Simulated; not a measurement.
A relaxed cell of InCo3N4 is given with its symmetry left out. The cell was found from a structure generator's guess, not taken from experiment.

All numbers below come from DFT PBE, scalar-relativistic, plane waves, PAW. Cutoff 420 eV, Γ-centred mesh, Gaussian smearing, collinear spin.

```
In Co N
1.0
     3.02616    0.00000    0.00000
     0.00000    3.02616    0.00000
     0.00000    0.00000    8.41305
In Co N
1 3 4
Direct
  0.00000 0.00000 0.00000
  0.50000 0.50000 0.71406
  0.00000 0.00000 0.50000
  0.50000 0.50000 0.28594
  0.00000 0.00000 0.27236
  0.50000 0.50000 0.00000
  0.00000 0.00000 0.72764
  0.50000 0.50000 0.50000
```

The zero of energy is the elements' standard structures at the same level (N₂ as a molecule); no fitted shifts are applied.

**Question.** Find its symmetry and describe it.

**Answer.** P4/mmm (No. 123), with In and Co ordered on rock salt sites. Conventional cell: a = 3.026 Å, c = 8.413 Å. In has 4 N at 2.14 Å and 2 N at 2.29 Å; Co on a site of symmetry 4mm has 1 N at 1.80 Å, 4 N at 2.14 Å and 1 N at 2.41 Å; Co on a site of symmetry 4/mmm has 2 N at 1.92 Å and 4 N at 2.14 Å; N on a site of symmetry 4mm is surrounded by 1 Co at 1.92 Å, 4 Co at 2.14 Å and 1 In at 2.29 Å; 2 more sites not described.

**Question.** How far does it lie from the elements in energy?

**Answer.** +0.64 eV/atom. The separate elements lie lower, so it is unstable against them.

**Question.** Is it a metal?

**Answer.** Yes, bands cross the Fermi level on the 10×10×4 mesh.

**Question.** Which magnetic moments does it keep?

**Answer.** 0.02 μB per atom net, the space between the atoms included; by site: Co 0.2 (×2), -0.6 μB.

**Question.** From what recipe could a structure generator have reached it?

**Answer.** One such recipe: species swapped into a database cell of CaCd3O4 (P4/mmm, No. 123). Other recipes can lead to the same cell.

The last run used collinear spin, a 10×10×4 mesh (in the run's order of axes) for its 8-atom cell and Gaussian smearing of 0.10 eV. The magnetic state reached may not be the lowest. Symmetry constrained the relaxation, so the result can be a saddle point. Another cell of the same search, in P4/mmm, lies 254 meV/atom lower, so this cell isn't the stable form at this level.

Time and hardware: 3 of the runs behind this (PBE cell relaxation; inputs of 8 atoms) took 66 s to 5.5 min of wall time each, on one thread of Arm Neoverse V2. Launch command: `dft run input.yaml --threads 1 --pin off --max-ram 2560MiB --backend cpu --events-out ev --progress --plain --runs-dir out`. The hosts were shared, so the times are rough. The program was a development build.
